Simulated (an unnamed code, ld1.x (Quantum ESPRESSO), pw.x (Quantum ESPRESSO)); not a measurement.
## Equation-of-state test of one TM potential (zirconium)

| Property | Result |
| --- | --- |
| Element | zirconium |
| Generator | ld1.x (Quantum ESPRESSO) 7.5 |
| Type | norm-conserving Troullier–Martins (Kleinman–Bylander form) |
| Functional | PBE |
| Relativity | scalar-relativistic |
| Frozen core | [Kr] |
| Valence charge | 4 |
| Reference configuration | 4d2 5s1.5 5p0.5 |
| Partial waves | 5s (bound): rc 2.55 bohr; 4d (bound): rc 2.05 bohr; 5p (bound): rc 3.45 bohr |
| Local potential | the p channel |
| Core correction | a·sin(br)/r model core, default radius (core density twice the valence density) |

Crystal test: bcc Zr in pw.x 7.5, no spin, 13³ k-points, Fermi–Dirac smearing 0.01 Ry, cutoffs 50/200 Ry. The reference is all-electron LAPW (unnamed code) with the same functional, mesh and smearing; V0 and B0 come from Birch–Murnaghan fits to the pressures at five volumes. Errors are pseudo minus all-electron; Δ is the rms difference of the E(V) curves that follow from these fits, minima aligned, over ±6 % about the mean V0. Mesh and smearing are coarse, so the numbers serve the comparison and aren't converged zero-temperature values; the lattice is a test structure that the element need not adopt.

```csv
V (Å³/atom),P all-electron (GPa),P pseudo (GPa)
21.920,4.41,21.09
22.497,1.91,17.01
23.074,-0.34,13.35
23.651,-2.37,10.07
24.228,-4.19,7.12
```

All-electron: a0 = 3.582 Å (V0 = 22.98 Å³/atom), B0 = 86.4 GPa.

Pseudopotential: mean pressure error (GPa): +13.84. The pressure does not cross zero within the volumes sampled, so no fit is given. The largest radius (3.45 bohr) exceeds half the bond length (2.93 bohr), so the spheres overlap, which is one possible source of error among others. This is a poor potential for the solid.

At the middle volume, how do free energy and pressure move when the wave cutoff is lowered (ecutrho kept at four times it)?

```tsv
cutoff (Ry)	shift of F (meV/atom)	shift of P (GPa)
22	+526.5	-12.30
30	+56.6	-2.30
40	+0.9	-0.04
```

Input at the middle volume:

```
&control
  calculation='scf', prefix='x', pseudo_dir='./', outdir='./tmp', tstress=.true., disk_io='none'
/
&system
  ibrav=0, nat=1, ntyp=1, ecutwfc=50, ecutrho=200, nbnd=9,
  occupations='smearing', smearing='fd', degauss=0.01
/
&electrons
  conv_thr=1e-09, mixing_beta=0.4, electron_maxstep=70
/
ATOMIC_SPECIES
Zr 1.0 Zr.UPF
CELL_PARAMETERS angstrom
  -1.79344322 1.79344322 1.79344322
  1.79344322 -1.79344322 1.79344322
  1.79344322 1.79344322 -1.79344322
ATOMIC_POSITIONS crystal
Zr 0.0000 0.0000 0.0000
K_POINTS automatic
13 13 13 0 0 0
```

```bash
pw.x < Zr.scf.in > Zr.scf.out
```

Lines of the output:

```
Message from routine setup:
     using ibrav=0 with symmetry is DISCOURAGED, use correct ibrav instead
     lattice parameter (alat)  =       5.8701  a.u.
     unit-cell volume          =     155.7111 (a.u.)^3
     number of electrons       =         4.00
     number of Kohn-Sham states=            9
     kinetic-energy cutoff     =      50.0000  Ry
     charge density cutoff     =     200.0000  Ry
     scf convergence threshold =      1.0E-09
     Exchange-correlation= PBE
     number of k points=    84  Fermi-Dirac smearing, width (Ry)=  0.0100
     iteration #  1     ecut=    50.00 Ry     beta= 0.40
     total energy              =      -9.78402262 Ry
     estimated scf accuracy    <       0.00758373 Ry
     iteration #  2     ecut=    50.00 Ry     beta= 0.40
     total energy              =      -9.78375504 Ry
     estimated scf accuracy    <       0.00145883 Ry
     iteration #  3     ecut=    50.00 Ry     beta= 0.40
     total energy              =      -9.78395285 Ry
     estimated scf accuracy    <       0.00001502 Ry
     iteration #  4     ecut=    50.00 Ry     beta= 0.40
     c_bands:  1 eigenvalues not converged
     total energy              =      -9.78395376 Ry
     estimated scf accuracy    <       0.00000163 Ry
     iteration #  5     ecut=    50.00 Ry     beta= 0.40
     total energy              =      -9.78395400 Ry
     estimated scf accuracy    <       0.00000002 Ry
     iteration #  6     ecut=    50.00 Ry     beta= 0.40
     total energy              =      -9.78395401 Ry
     estimated scf accuracy    <          1.9E-09 Ry
     iteration #  7     ecut=    50.00 Ry     beta= 0.40
     the Fermi energy is     8.3119 ev
!    total energy              =      -9.78395401 Ry
     estimated scf accuracy    <          5.9E-11 Ry
     smearing contrib. (-TS)   =      -0.00861822 Ry
     The total energy is F=E-TS. E is the sum of the following terms:
     one-electron contribution =       5.27607946 Ry
     hartree contribution      =       0.03830986 Ry
     xc contribution           =      -6.49932469 Ry
     ewald contribution        =      -8.59040042 Ry
     convergence has been achieved in   7 iterations
          total   stress  (Ry/bohr**3)                   (kbar)     P=      133.53
     Message from routine punch:
     Nothing written, as per user request (disk_io='none')
```

The run at the middle volume (84 k-points, 7 iterations) took about 8.3 s on one core of a shared host (Neoverse-V1, 32 threads, 247 GiB, load 20).
